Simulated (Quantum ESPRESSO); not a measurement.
Cu3N under changes of volume

One of the cells (13.936 Å³/atom); the others are scaled copies at fixed shape and fractional positions:

```xyz
4
Lattice="3.8200 0.0000 0.0000 0.0000 3.8200 0.0000 0.0000 0.0000 3.8200" Properties=species:S:1:pos:R:3 pbc="T T T"
N     0.0000    0.0000    0.0000
Cu    1.9100    0.0000    0.0000
Cu    0.0000    1.9100    0.0000
Cu    0.0000    0.0000    1.9100
```

The cell was built by a generator and needn't be a form met in nature.

- Program: Quantum ESPRESSO 7.5
- Functional: LDA
- Potentials or basis: GBRV 1.5 LDA
- Cutoff: 762 eV
- Density cutoff: 6095 eV
- k mesh: 12 × 12 × 12
- Occupations: gaussian, width 0.05 eV
- Spin: no spin polarisation

```tsv
volume (Å³/atom)	energy over the lowest point (meV/atom)	pressure (GPa)
13.100	0.00	-2.0
13.378	5.11	-4.8
13.657	?	?
13.936	28.76	-9.4
14.214	46.30	-11.5
14.493	67.03	-13.1
14.772	90.60	-14.7
```

What does the run at 13.657 Å³/atom give?

Energy over the lowest point 14.92 meV/atom; pressure -7.3 GPa.

Worked out: A Birch-Murnaghan fit of order 3 (a polynomial in V^(-2/3)) to the other rows has its minimum at 12.97 Å³/atom, just outside them, with B0 = V·E''(V) = 150 GPa and B' = 4.9. It gives 14.88 meV/atom at 13.657 Å³/atom, against the run's 14.92, and -dE/dV = -6.9 GPa, against -7.3.

Energies are extrapolated to zero smearing.

Caveats: the run has no spin polarisation (some runs).

Run times: 7 timed runs behind this (LDA single point; inputs of 4 atoms) took 4.2 to 5.8 min of wall time each (median 5 min), on one thread of Intel Xeon Platinum 8375C (Ice Lake). Launch command: `OMP_NUM_THREADS=1 pw.x -in pw.in > pw.out`. The hosts were shared with other jobs.
